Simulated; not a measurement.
# ThS (100): surface energy and levels

Aim: for ThS, compute energy, relaxation and work function or band edges of the (100) face.

Computed with an electronic-structure code (DFT PBE, scalar-relativistic, plane waves, PAW, unless a step's input says otherwise).

1 further run of the same task is left out (it didn't finish).

### Step 1. The system as given

Symmetry: Fm-3m, No. 225, cubic system. The conventional cell has a = 5.716 Å, b = 5.716 Å, c = 5.716 Å, α = 90.00°, β = 90.00°, γ = 90.00°. Around Th (site symmetry m-3m) lie 6 S at 2.86 Å. S (site symmetry m-3m) is surrounded by 6 Th at 2.86 Å.

As a file:

```cif
data_structure
_symmetry_space_group_name_H-M 'P 1'
_symmetry_Int_Tables_number 1
_cell_length_a 4.0418
_cell_length_b 4.0418
_cell_length_c 4.0418
_cell_angle_alpha 60.000
_cell_angle_beta 60.000
_cell_angle_gamma 60.000
_cell_volume 46.69
loop_
_atom_site_label
_atom_site_type_symbol
_atom_site_fract_x
_atom_site_fract_y
_atom_site_fract_z
_atom_site_occupancy
Th1 Th 0.50000 0.50000 0.50000 1
S1 S 0.00000 0.00000 0.00000 1
```

This cell was relaxed beforehand with the same method: volume 23.34 Å³/atom, gap on the mesh none (metal).

### Step 2. Bulk reference on the slab's mesh

Input file input.yaml:

```yaml
crystal:
  lattice:
    - [4.0418341644, 0.0, 0.0]
    - [0.0, 4.0418341644, 0.0]
    - [2.0209170822, 2.0209170822, 2.8580083461]
  atoms:
    - { symbol: Th, position: [0.5, 0.5, 0.0] }
    - { symbol: S, position: [0.0, 0.0, 0.0] }
basis:
  ecutwfc: 420
kpoints:
  mp_grid: { grid: [9, 9, 12] }
hamiltonian:
  xc: pbe
scf:
  occupations: { method: gaussian, width: 0.1 }
output:
  forces: true
  stress: true
  eigenvalues: true
```

On the command line:

```sh
$ dft run input.yaml --threads 2 --pin off --max-ram 5632MiB --backend cpu --events-out ev --progress --plain --runs-dir out
```

Log, cut to the lines that bear on the results:

```text
Warning: crystal.symmetry: narrowed to the stabiliser of the k-point mesh — unitary ops 48 → 4; excluded 44 operations that carry a point of the 9×9×12 mesh (shift [0, 0, 0]) off the mesh (the run samples exactly the mesh kpoints.mp_grid names, as under crystal.symmetry.detect: false, and [...]
Warning: RAYON_NUM_THREADS=2 ignored (pool sized by the plan → 2); use --threads N
[...]
Pseudopotentials: kind: paw
Pseudopotential: Th, paw, valence charge 12, recommended cutoff 420 eV (normal), Th.paw
Pseudopotential: S, paw, valence charge 6, recommended cutoff 420 eV (normal), S.paw
Functional definition: PBE
[...]
Crystal: 2 atoms, lattice volume = 46.690 Å³
Basis set: ecut = 420 eV, 941 PW (Γ), exchange–correlation on 60×60×60 points (8 copies of the dense FFT grid, shifted against one another)
[...]
SCF iter   6: F=-14139.444342 eV  HF=-14139.444342 eV  |F-HF|=1.33e-10  |Δ(HF+E_count)|=   2.18e-8  Δρ=1.81e-6  dr2=1.35e-9  ethr=1.50e-10  ⟨swp⟩=2.4  Hψ=13847  notcnv=0
[...]
SCF converged after 6 iterations
Free energy (F): -14139.444342 eV
[...]
E sigma→0 (E₀):  -14139.441286 eV
Entropy (-TS):   -0.006111 eV (-3.056 meV/atom)
Fermi energy:    14.885356 eV
[...]
--- Forces (eV/Å), atoms counted from 1 ---
  atom   1  Th    -0.00000000    -0.00000000     0.00000000
  atom   2  S      0.00000000     0.00000000     0.00000000
[...]
--- Stress (GPa, compression-positive) ---
        0.023041       0.033045      -0.056343
        0.033045       0.023041      -0.056343
       -0.056343      -0.056343       0.005563
  P = ⅓ Tr σ = 0.0172 GPa (0.172 kbar)
--- Band table (eV; the first three rows and the last of 275) ---
  k-point 0: bands = ["-25.0440", "-2.7744", "-2.7735", "-2.7720", "-0.0095", "10.7268", "10.7273", "10.7282", "14.3539", "14.3551", "14.3555", "15.5138", "15.5527"]
[...]
```

Wall time 5 s (2 threads of Arm Neoverse V1, shared host); peak memory 0.45 GiB.

The bulk reference has the slab's in-plane cell, mesh and smearing. Its energy with the smearing taken to zero: -7069.7206 eV/atom.

### Step 3. Cutting the (100) slab

Miller indices refer to the conventional cell of the relaxed bulk, Fm-3m (No. 225): a = 5.716 Å, b = 5.716 Å, c = 5.716 Å, α = 90.00°, β = 90.00°, γ = 90.00°.

The slab is a (100) slab, 8.6 Å thick as cut, with 15 Å of vacuum; its outer planes are ThS (top) and ThS (bottom).

The slab as cut. Layers, bottom to top:

```tsv
plane	atoms per cell	height over the lowest (Å)
1	ThS	0.00
2	ThS	2.86
3	ThS	5.72
4	ThS	8.57
```

### Step 4. Single point on the unrelaxed (100) slab

The cell repeats along c, and a dipole correction in the vacuum removes the field between the copies.

Input file input.yaml:

```yaml
crystal:
  lattice:
    - [4.0418341644, 0.0, 0.0]
    - [0.0, 4.0418341644, 0.0]
    - [0.0, 0.0, 23.5740250383]
  atoms:
    - { symbol: Th, position: [0.0, 0.0, 0.3181467733] }
    - { symbol: S, position: [0.5, 0.5, 0.3181467733] }
    - { symbol: Th, position: [0.5, 0.5, 0.4393822578] }
    - { symbol: S, position: [0.0, 0.0, 0.4393822578] }
    - { symbol: Th, position: [0.0, 0.0, 0.5606177422] }
    - { symbol: S, position: [0.5, 0.5, 0.5606177422] }
    - { symbol: Th, position: [0.5, 0.5, 0.6818532267] }
    - { symbol: S, position: [0.0, 0.0, 0.6818532267] }
basis:
  ecutwfc: 420
kpoints:
  mp_grid: { grid: [9, 9, 1] }
hamiltonian:
  xc: pbe
scf:
  occupations: { method: gaussian, width: 0.1 }
output:
  forces: true
  eigenvalues: true
  write_density: true
  write_potential: true
  elf: true
  volumetric_format: npy
efield:
  axis: 3
  dipole_correction: true
  ramp_width: 0.04
```

On the command line:

```sh
$ dft run input.yaml --threads 2 --pin off --max-ram 5632MiB --backend cpu --events-out ev --progress --plain --runs-dir out
```

Log:

```text
Warning: RAYON_NUM_THREADS=2 ignored (pool sized by the plan → 2); use --threads N
Engine: dft, aarch64-unknown-linux-gnu
[... 4 set-up lines as earlier in the session ...]
  parameter kappa = 0.804
  parameter beta = 0.06672455060314922
  exchange = pbe_x(kappa = kappa, mu = beta*pi^2/3)
  correlation = pbe_c(beta = beta)
Crystal: 8 atoms, lattice volume = 385.115 Å³
Basis set: ecut = 420 eV, 7543 PW (Γ), exchange–correlation on 60×60×320 points (8 copies of the dense FFT grid, shifted against one another)
Bands: 44, of which v1, the nominal top of the filled ones, is band 36 counted from 1 (35 counted from 0)
Symmetry: 8 space group operations
k-points: 15 of 81
Non-local potential: Th, projectors of the file, l = 0: 3, l = 1: 2, l = 2: 2, l = 3: 3
Non-local potential: S, projectors of the file, l = 0: 2, l = 1: 2, l = 2: 2
PAW form: soft (Blöchl's): semilocal exchange-correlation on the pseudo side does not see the compensation charge
PAW one-centre angular grid: Th, 590 points (default); XC on 64 Gauss nodes
PAW one-centre angular grid: S, 110 points (default); XC on 64 Gauss nodes
Initial density: superposition of atomic densities (neutral atoms: chi_scale 0, normalization atom), corrected by the library's trained network
Initial wavefunctions: pseudopotential atomic-orbital guess
Functional: x = pbe(κ = 0.804, μ = 0.2195149727645171), c = pbe(β = 0.06672455060314922)
SCF iter   1: F=—  HF=-56555.736914 eV  |F-HF|=—  |Δ(HF+E_count)|=         —  Δρ=3.85e-3  dr2=1.05e0  ethr=1.77e-3  p=0.000 e·Å  D=1.25e-17 V/Å  ΔV_dip=-0.00 eV  dr2_dipole=6.71e-7  V_vac-E_F(+/−)=2.96/2.96 eV  ⟨swp⟩=9.1  Hψ=3722  notcnv=0
efield: sawtooth ramp at fractional position 0.9800 (placed from the atoms, in the widest stretch of the axis that holds none; the zero of the levels goes with the place), width 0.0400; the density the first Hamiltonian is built on has a dipole p = 0.000 e·Å; the dipole correction subtracts the counter field D = 1.25e-17 V/Å, which shifts the + side's vacuum level by -0.00 eV against the − side's; the planar-averaged density in the ramp window peaks in size at 4.6e-5 e/Å³
preconditioner: auto → LDOS  [metal: Δε(μ)=0.014 eV  Ē_g=11.348 eV  σ=0.100 eV  W_gap=0.08  n_scr=58 (ndim 8)  ℏωp=15.1 eV  f_vac=0.446  D(μ)=5.32/eV (n_scr^D=22)  β→1.0]
SCF iter   2: F=—  HF=-56555.682962 eV  |F-HF|=—  |Δ(HF+E_count)|=   5.40e-2  Δρ=2.41e-3  dr2=9.34e-2  ethr=1.46e-3  p=0.000 e·Å  D=4.07e-5 V/Å  ΔV_dip=-0.00 eV  dr2_dipole=2.69e-7  V_vac-E_F(+/−)=2.60/2.60 eV  ⟨swp⟩=5.0  Hψ=1226  notcnv=0  defer=16
SCF iter   3: F=—  HF=-56555.678581 eV  |F-HF|=—  |Δ(HF+E_count)|=   4.38e-3  Δρ=9.11e-4  dr2=2.57e-2  ethr=1.30e-4  p=0.000 e·Å  D=5.91e-6 V/Å  ΔV_dip=-0.00 eV  dr2_dipole=1.98e-6  V_vac-E_F(+/−)=2.64/2.64 eV  ⟨swp⟩=2.8  Hψ=1244  notcnv=0  defer=16
SCF iter   4: F=—  HF=-56555.675757 eV  |F-HF|=—  |Δ(HF+E_count)|=   2.82e-3  Δρ=2.23e-4  dr2=3.09e-3  ethr=3.57e-5  p=0.000 e·Å  D=1.60e-5 V/Å  ΔV_dip=-0.00 eV  dr2_dipole=8.86e-7  V_vac-E_F(+/−)=2.58/2.58 eV  ⟨swp⟩=2.3  Hψ=821  notcnv=0  defer=15
SCF iter   5: F=—  HF=-56555.675650 eV  |F-HF|=—  |Δ(HF+E_count)|=   1.07e-4  Δρ=1.16e-4  dr2=1.64e-4  ethr=4.30e-6  p=-0.000 e·Å  D=-1.44e-6 V/Å  ΔV_dip=0.00 eV  dr2_dipole=1.11e-7  V_vac-E_F(+/−)=2.52/2.52 eV  ⟨swp⟩=2.5  Hψ=823  notcnv=0  defer=15
SCF iter   6: F=—  HF=-56555.675651 eV  |F-HF|=—  |Δ(HF+E_count)|=   2.65e-7  Δρ=5.27e-5  dr2=3.18e-5  ethr=2.28e-7  p=0.000 e·Å  D=4.47e-6 V/Å  ΔV_dip=-0.00 eV  dr2_dipole=2.85e-9  V_vac-E_F(+/−)=2.51/2.51 eV  ⟨swp⟩=2.5  Hψ=1131  notcnv=0  defer=15
SCF iter   7: F=—  HF=-56555.676113 eV  |F-HF|=—  |Δ(HF+E_count)|=   4.62e-4  Δρ=1.70e-5  dr2=3.85e-6  ethr=4.41e-8  p=0.000 e·Å  D=2.76e-6 V/Å  ΔV_dip=-0.00 eV  dr2_dipole=7.74e-10  V_vac-E_F(+/−)=2.50/2.50 eV  ⟨swp⟩=2.5  Hψ=1090  notcnv=0  defer=15
SCF iter   8: F=—  HF=-56555.676114 eV  |F-HF|=—  |Δ(HF+E_count)|=   9.61e-7  Δρ=6.22e-6  dr2=4.64e-7  ethr=5.35e-9  p=0.000 e·Å  D=1.77e-6 V/Å  ΔV_dip=-0.00 eV  dr2_dipole=5.46e-10  V_vac-E_F(+/−)=2.50/2.50 eV  ⟨swp⟩=3.2  Hψ=1300  notcnv=0  defer=15
SCF iter   9: F=-56555.676114 eV  HF=-56555.676114 eV  |F-HF|=1.65e-8  |Δ(HF+E_count)|=   7.80e-8  Δρ=1.82e-6  dr2=4.85e-8  ethr=1.39e-10  p=0.000 e·Å  D=1.23e-6 V/Å  ΔV_dip=-0.00 eV  dr2_dipole=1.54e-10  V_vac-E_F(+/−)=2.50/2.50 eV  ⟨swp⟩=27.7  Hψ=7069  notcnv=0
WARN: efield: at this solve's end the planar-averaged density reaches 2.04e-5 e/Å³ inside the ramp window [0.9376, 0.0624] (bound 1e-5 e/Å³); the window's nearer edge stands 6.03 Å from this solve's nearest atom along the axis. Its work functions, free energy, forces, stress, dipole, levels and responses can be off, and this figure does not tell by how much. A short vacuum, a low `basis.ecutwfc` or `basis.ecutrho_ratio` and negative occupations (`scf.occupations.method`) can put density there. See the manual's quickstart, § The vacuum guard
SCF 1 converged in 9 iterations: F = -56555.676114 eV  dr2 = 4.85e-8
WARN: The output density's exchange-correlation potential varies sharply where the density is thin. Do not read a vacuum level from v_tot or v_xc, or from such a field of the output density. On a cell that repeats whose density bears no net charge and no dipole along the vacuum's axis use v_es (v_loc + v_h of the components); under efield.dipole_correction with no amplitude use v_es + v_field, which holds any external_charges[].barrier, or the levels of the report's work_function block, which leave it out; under a non-zero efield.amplitude the vacuum is tilted and has no level; on a cell that repeats and bears such a dipole with no correction it is tilted too, and efield.dipole_correction with no amplitude gives each side of its ramp a level where efield: is served; in a cell that repeats whose density bears a net charge (total_charge, or a fill off its count) it is curved and has none; of a slab under crystal.periodic whose density bears no net charge use v_es, which has a level on each side, short of where the two are joined; of another it falls or rises all the way out and has none; of a slab beside external_charges read slab_vacuum_level instead, which it has where they leave it neutral. The grid or the basis barely resolves most such structure, and the values can differ between equally converged runs; as a rule a tighter scf.convergence.dr2_threshold does not remove it. Where the density itself ripples (under the LDA too) a higher basis.ecutwfc lessens it. The files hold the spikes' plane waves up to the density's cutoff. Files: v_tot_of_output_density and the like, and their columns of v_z.tsv (output.write_potential); v_xc_of_output_density and the like, and their columns of v_comp_z.tsv (output.write_potential_components). Measured: with its Gaussian average of σ = 0.25 Å subtracted twice, the exchange-correlation potential is over 0.1 eV at 6936 of the grid points where the equally averaged density (valence and model cores) is under 1e-3 e/Å³, and 1.39 eV at the most among them, at an averaged density of 7.5e-6 e/Å³. The input density's (outcome.potential() and, of a run that writes arrays, v_tot and v_xc) is over 0.1 eV, so measured, at 7121 points of its own thin density, 1.63 eV at the most. See output.write_potential in the manual, Limitations
SCF converged after 9 iterations
Free energy (F): -56555.676114 eV
Harris-Foulkes:  -56555.676114 eV  (|F-HF|=1.65e-8)
Internal energy: -56555.648066 eV  (E = F + TS)
E sigma→0 (E₀):  -56555.662090 eV
Entropy (-TS):   -0.028048 eV (-3.506 meV/atom)
Fermi energy:    6.028801 eV
Dipole field:    D = -0.000011 V/Å  (p = -0.000023 e·Å, saw-weighted, corrected)
Work function:   Φ+ = 2.4966 eV   Φ− = 2.4967 eV
Levels:          The Fermi level and band energies are counted from a zero that moves with the ramp; work functions are not
Vacuum region:   at the solve's end the planar-averaged density reaches 2.04e-5 e/Å³ inside the ramp window [0.9376, 0.0624] (bound 1e-5 e/Å³)
--- Per-component energies (eV) ---
  E_band       = -561.170162
  E_kinetic    = 1338.848023
  E_local      = -32611.836784  (includes V_loc(G=0)·N_el)
  E_nonlocal   = 753.125192
  E_hartree    = 15615.941004
  E_xc         = -1945.143518
  E_vxc        = -1062.481524  (∫ρ·V_xc dr)
  E_paw        = -50600.392118  (= ΣΔE_a)
  E_vpaw       = -210.740216  (= ΣTr[D̂ρ^β])
  E_aug_tail   = 0.000006  (compensation charges beyond the density's cutoff)
  E_efield     = 0.000000  (sawtooth field / dipole correction)
  E_vefield    = 0.000000  (∫n·V_field dr)
  E_ewald      = 10893.810129
  E_smearing   = -0.028048  (= −TS)
  E_closure    = 0.000000  (closes the sum)
  Σ components = -56555.676114   (vs F -56555.676114, Δ=0.00e0)
--- Forces (eV/Å), atoms counted from 1 ---
  atom   1  Th    -0.00000000     0.00000000     1.25826254
  atom   2  S      0.00000000     0.00000000    -0.95651317
  atom   3  Th     0.00000000     0.00000000    -0.13567531
  atom   4  S     -0.00000000     0.00000000    -0.32288428
  atom   5  Th     0.00000000     0.00000000     0.13567247
  atom   6  S     -0.00000000     0.00000000     0.32287781
  atom   7  Th    -0.00000000     0.00000000    -1.25824986
  atom   8  S     -0.00000000     0.00000000     0.95651464
  max |Σ_I F_I| component: 4.83e-6 eV/Å
--- Band table (eV; the first three rows and the last of 15) ---
  k-point 0: bands = ["-34.3087", "-34.3087", "-33.8296", "-33.7907", "-12.6982", "-12.6893", "-12.3509", "-12.1735", "-12.1735", "-12.1622", "-12.1622", "-11.8503", "-11.8495", "-11.8495", "-11.6611", "-11.6611", "-8.5618", "-8.4110", "-8.0537", "-8.0195", "0.6503", "0.6833", "1.6977", "1.8734", "1.8734", "1.9220", "1.9546", "1.9546", "2.1527", "2.1527", "2.1828", "2.1828", "3.3270", "3.7361", "4.3628", "5.1173", "5.6634", "5.9036", "5.9036", "6.0485", "6.7781", "6.7928", "6.8111", "6.8111"]
  k-point 1: bands = ["-34.3064", "-34.3064", "-33.8262", "-33.7895", "-12.7281", "-12.6811", "-12.4870", "-12.3251", "-12.1866", "-12.1577", "-12.1481", "-12.0089", "-11.8341", "-11.7507", "-11.7496", "-11.6553", "-8.3583", "-8.2430", "-7.8917", "-7.8653", "0.5752", "0.6157", "1.5221", "1.5601", "1.6379", "1.6405", "1.7261", "1.7706", "1.8848", "1.8989", "1.9236", "1.9599", "3.6709", "4.0413", "4.6149", "5.3306", "5.7238", "5.7630", "5.9542", "6.1399", "6.6446", "6.8218", "7.0385", "7.0526"]
  k-point 2: bands = ["-34.3006", "-34.3005", "-33.8171", "-33.7872", "-12.8436", "-12.7763", "-12.6806", "-12.6277", "-12.3267", "-12.1680", "-12.1174", "-12.1117", "-11.8416", "-11.7927", "-11.7244", "-11.6429", "-7.8942", "-7.8437", "-7.5004", "-7.4896", "0.2724", "0.3253", "0.8299", "0.9378", "1.0836", "1.1480", "1.1693", "1.2307", "1.4278", "1.4676", "1.6761", "1.7731", "4.4608", "4.7641", "5.1701", "5.6301", "5.8141", "6.0171", "6.1039", "6.3603", "6.5679", "6.8670", "7.1449", "7.1782"]
  k-point 14: bands = ["-34.2723", "-34.2722", "-33.7738", "-33.7726", "-12.7028", "-12.6910", "-12.6728", "-12.6397", "-12.5465", "-12.5019", "-12.3365", "-12.3354", "-12.1306", "-12.0759", "-12.0512", "-12.0187", "-8.3096", "-8.2976", "-7.8697", "-7.8669", "0.7862", "0.7917", "1.7388", "1.7904", "1.8385", "1.9274", "1.9455", "1.9751", "2.0339", "2.0750", "2.1845", "2.2450", "3.7773", "3.8729", "4.9408", "5.0136", "6.2682", "6.3217", "7.0738", "7.1041", "7.2642", "7.3279", "7.3378", "7.3600"]
```

Run time: 25 s. Hardware: 2 threads of Arm Neoverse V1, shared host; peak memory 0.64 GiB.

Read from this run: work function 2.50 eV.

Plane-averaged electrostatic potential energy of an electron across the slab, counted from the Fermi level:

(z (Å), V (eV)): (1.77, 2.49), (2.06, 2.49), (2.65, 2.49), (2.95, 2.48), (3.54, 2.46), (3.83, 2.43), (4.13, 2.40), (4.71, 2.26), (5.01, 2.12), (5.30, 1.90), (5.89, 0.86), (6.19, -0.40), (6.78, -8.65), (7.07, -16.11), (7.37, -20.26), (7.96, -15.41), (8.25, -7.71), (8.84, -0.52), (9.13, -0.94), (9.43, -3.98), (10.02, -17.77), (10.31, -20.64), (10.90, -13.18), (11.20, -5.74), (11.49, -1.72), (12.08, -1.72), (12.38, -5.74), (12.67, -13.18), (13.26, -20.64), (13.56, -17.77), (14.14, -3.98), (14.44, -0.94), (14.73, -0.52), (15.32, -7.71), (15.62, -15.41), (16.21, -20.26), (16.50, -16.11), (16.80, -8.65), (17.39, -0.40), (17.68, 0.86), (18.27, 1.90), (18.56, 2.12), (18.86, 2.26), (19.45, 2.40), (19.74, 2.43), (20.04, 2.46), (20.63, 2.48), (20.92, 2.49), (21.51, 2.49), (21.81, 2.50)

Density in a lattice plane of the grid's cell (edges 4.04 and 23.57 Å, at 0.000 of the third edge), which holds Th and S.

Ten even steps from ' ' (0.00 e/Å³) to '@' (1.51 e/Å³):
```
            
            
            
            
            
++++..  ..++
**--      --
##--      --
==@@..  ..@@
....      ..
--**..  ..**
==::      ::
@@++      ++
##@@..  ..@@
            
            
            
            
            
            
```
Columns run along the first of these edges and rows up along the second, over one cell in 6 and 20 even steps from the bottom left corner. Atoms in the plane (fractional): Th at (0.00, 0.32), S at (0.00, 0.44), Th at (0.00, 0.56), S at (0.00, 0.68).

ELF in the same plane.

Ten even steps from '0' (0.00) to '9' (0.85):
```
000000
000000
000000
000100
432223
596269
994249
861216
092129
212321
195159
983238
881218
393239
211211
000100
000000
000000
000000
000000
```
Columns run along the first of these edges and rows up along the second, over one cell in 6 and 20 even steps from the bottom left corner. Atoms in the plane (fractional): Th at (0.00, 0.32), S at (0.00, 0.44), Th at (0.00, 0.56), S at (0.00, 0.68).

Both are smooth fields of the valence electrons: close to the nuclei they are not physical.

Outside the cores ELF peaks at 0.87 in the shell around S, 0.8 Å from S.

### Step 5. The same system, input altered

Changes to input.yaml since step 4:

```diff
@@ -20,4 +20,6 @@
   xc: pbe
+  hubbard: { sites: [{ species: Th, l: f, u_eff: 20.0 }] }
 scf:
   occupations: { method: gaussian, width: 0.1 }
+  max_iter: 50
 output:
@@ -25,6 +27,2 @@
   eigenvalues: true
-  write_density: true
-  write_potential: true
-  elf: true
-  volumetric_format: npy
 efield:
```

On the command line:

```sh
$ dft run input.yaml --threads 2 --pin off --max-ram 5632MiB --backend cpu --events-out ev --progress --plain --runs-dir out
```

Log, cut to the lines that bear on the results:

```text
Warning: RAYON_NUM_THREADS=2 ignored (pool sized by the plan → 2); use --threads N
Th: projections on atomic orbitals take those of the free atom [Xe 4f14 5d10] 5f0 6s2 6p6 6d2 7s2, of charge +0.00 (hamiltonian.pseudopotentials.projection_atoms); the dataset's partial waves leave at most 9.8e-5 of an orbital's norm unspanned inside its sphere
[...]
  atom   1  Th    -0.00000000     0.00000000     0.56036774
  atom   2  S      0.00000000     0.00000000    -1.49744322
  atom   3  Th    -0.00000000     0.00000000    -0.52306956
  atom   4  S     -0.00000000     0.00000000    -0.55038310
  atom   5  Th     0.00000000     0.00000000     0.52306951
  atom   6  S      0.00000000     0.00000000     0.55038246
  atom   7  Th     0.00000000     0.00000000    -0.56036691
  atom   8  S     -0.00000000     0.00000000     1.49744381
[...]
--- Band table (eV; the first three rows and the last of 15) ---
[...]
Occupation matrices written to <dir>
```

It took 22 s on 2 threads of Arm Neoverse V1, shared host; peak memory 0.83 GiB.

### Step 6. Checking the result

The program finished normally, with warnings (filled band counts differ across k points). That alone doesn't make the input a sound one.

In the input, hamiltonian.hubbard.sites is [{species: Th, l: f, u_eff: 20.0}]. A U of this value distorts the shell's occupations and the levels near the Fermi energy.

To undo it: delete hamiltonian.hubbard.sites.

```tsv
run	ending	energy change	gap (eV)	force (eV/Å)	cycles	time
step 4	converged	0	0.00	1.26	9	25 s
altered	converged	+1.20 eV/atom (U changed: no physical gain or loss)	0.00	1.50	9	22 s
```

Changing the Hubbard U moves the energy by +1.20 eV/atom, and the largest force goes from 1.26 to 1.50 eV/Å. The U term adds an energy of its own, so the shift says nothing about which run is better.

(Continued in part 2 of 3.)
